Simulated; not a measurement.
Method: DFT PBE, scalar-relativistic, plane waves, PAW. Settings: cutoff 420 eV, Γ-centred meshes spaced at most about 0.3 Å⁻¹, and about 0.25 Å⁻¹ or finer for metals (2π included), Gaussian smearing. No spin polarisation.

These are static total energies at zero pressure.

**Question.** Order these relaxed structures of SiSn2 by energy, lowest first, with the energy over the lowest of them.
A.

```cif
data_structure
_symmetry_space_group_name_H-M 'P6_3/mmc'
_symmetry_Int_Tables_number 194
_cell_length_a 3.2695
_cell_length_b 3.2695
_cell_length_c 15.5512
_cell_angle_alpha 90.000
_cell_angle_beta 90.000
_cell_angle_gamma 120.000
_cell_volume 143.97
loop_
_atom_site_label
_atom_site_type_symbol
_atom_site_symmetry_multiplicity
_atom_site_Wyckoff_symbol
_atom_site_fract_x
_atom_site_fract_y
_atom_site_fract_z
_atom_site_occupancy
Si1 Si 2 c 0.66667 0.33333 0.75000 1
Sn1 Sn 4 f 0.66667 0.33333 0.09682 1
```

B.

```cif
data_structure
_symmetry_space_group_name_H-M 'Fmmm'
_symmetry_Int_Tables_number 69
_cell_length_a 4.8620
_cell_length_b 5.0819
_cell_length_c 11.6246
_cell_angle_alpha 90.000
_cell_angle_beta 90.000
_cell_angle_gamma 90.000
_cell_volume 287.22
loop_
_atom_site_label
_atom_site_type_symbol
_atom_site_symmetry_multiplicity
_atom_site_Wyckoff_symbol
_atom_site_fract_x
_atom_site_fract_y
_atom_site_fract_z
_atom_site_occupancy
Si1 Si 4 a 0.00000 0.00000 0.00000 1
Sn1 Sn 8 i 0.00000 0.00000 0.35827 1
```

**Answer.** B (0 meV/atom), A (65 meV/atom). Forms: B Fmmm; A 2H molybdenite type, P6_3/mmc. Counting Si atoms around Sn (those within 1.25 times the shortest such distance or 1.15 times the sum of covalent radii; the shortest distance is added where it is long for a bond): B has Sn 4; A has Sn 3 from 3.0 Å. Both come from invented guesses. The lowest form computed isn't among them: it has Si and Sn ordered on diamond sites, space group P-3m1 (No. 164), 30.7 Å³/atom and lies 185 meV/atom below the best shown. Even the lowest of the cells shown lies +0.30 eV/atom against the elements.

No dispersion correction is applied, so the spacing and binding between layers, chains or molecules are poorly described (P6_3/mmc), and this can change margins and order among such cells. Cells relaxed within their symmetry can be saddle points. Some types were kept out of the candidates beforehand, so the set may lack a known form.
